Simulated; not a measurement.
Consider the formal exchange of groups at a Zn–C bond: `C[CH2][Zn][Cl]` + `CC(=O)N(C)C` → `C[N](C)[Zn][Cl]` + `CCC(C)=O`.

Calculated with an electronic-structure code (gas phase, PBE0-D4/def2-TZVP geometries, no zero-point term in ΔE). CCSD(T)/CBS adds triple-zeta CCSD(T) − MP2 to the extrapolated MP2 energy (def2 sets, frozen cores). DFT in def2-TZVPP. Scalar relativity is left out up to krypton. One conformer a species, not always the lowest.

CCSD(T)/CBS gives +32.8 kJ/mol.

(1) Another level gave +38.2 kJ/mol. Which?
A. PBE-D4/def2-TZVPP
B. ωB97X-V/def2-TZVPP
C. SCS-MP2/def2-TZVPP
D. PBE0-D4/def2-TZVPP

Largest T1 diagnostic among the species: 0.014.

Results:

(1) B. ωB97X-V 38.2, PBE0-D4 48.0, SCS-MP2/def2-TZVPP 31.1, PBE-D4 52.1 kJ/mol.

At CCSD(T), def2-SVP lies +4.1 kJ/mol from the extrapolated value and def2-TZVPP +0.3 kJ/mol. From PBE to PBE0 (25 % exact exchange), in def2-TZVPP and without D4, ΔE moves by −4.0 kJ/mol.

CCSD(T)/CBS has its own doubt, a few kJ/mol, so smaller differences from it don't rank the levels.

Wall-clock times of runs on species here: PBE0-D4/def2-TZVP vibrational analysis (4 runs), 1.7 to 5.4 min each. They ran on 2 to 8 threads of various AMD EPYC, Arm Neoverse and Intel Xeon processors, plus one NVIDIA H100 GPU for one of the runs. Shared hosts and GPUs; development build.
